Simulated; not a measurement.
All numbers below come from an electronic-structure code, DFT PBE, scalar-relativistic, plane waves, PAW. All cells share a 420 eV cutoff and Γ-centred k meshes spaced at most about 0.3 Å⁻¹ (about 0.25 or finer for metals, 2π included). Spin is collinear in cells that carry moments; the others ran without spin or lost their moments.

All energies are static (0 K, no zero-point motion).

Two relaxed structures of Sc₄Te:

A. (no moments)

```xyz
5
Lattice="5.1920 0.0000 0.0000 0.0000 5.1920 0.0000 0.0000 0.0000 5.1920" Properties=species:S:1:pos:R:3 pbc="T T T"
Sc    0.0000    2.5960    2.5960
Sc    2.5960    0.0000    2.5960
Sc    2.5960    2.5960    0.0000
Sc    2.5960    2.5960    2.5960
Te    0.0000    0.0000    0.0000
```

B. (parallel moments up to 0.2 μB)

```xyz
5
Lattice="5.3214 0.0000 0.0000 0.0000 5.3214 0.0000 0.0000 0.0000 5.3214" Properties=species:S:1:pos:R:3 pbc="T T T"
Sc    2.6607    2.6607    0.0000
Sc    2.6607    0.0000    2.6607
Sc    0.0000    2.6607    2.6607
Sc    0.0000    0.0000    0.0000
Te    2.6607    2.6607    2.6607
```

**Question.** Which arrangement of the elements on these sites is preferred, and by what margin?

**Answer.** B is lower, by 0.47 eV/atom. The two share one framework of sites and differ in which element sits where. A has space group Pm-3m (No. 221), 28.0 Å³/atom and no gap on its mesh; B has space group Pm-3m (No. 221), 30.1 Å³/atom and no gap. Counting Sc atoms around Te (those within 1.25 times the shortest such distance or 1.15 times the sum of covalent radii; a plus sign parts nearer from farther groups; the shortest distance is added where it is long for a bond), A has Te 12+8 from 3.7 Å and B has Te 6. Their magnetic states differ too, which can make part of the margin. The lower one is the more open, so pressure narrows the difference. Even the lower one lies +0.12 eV/atom against the reference forms of the elements (uncorrected), so neither is stable at this level. Both come from invented guesses.

These runs have no spin–orbit coupling, which can matter for Te. The magnetic state reached may not be the lowest.
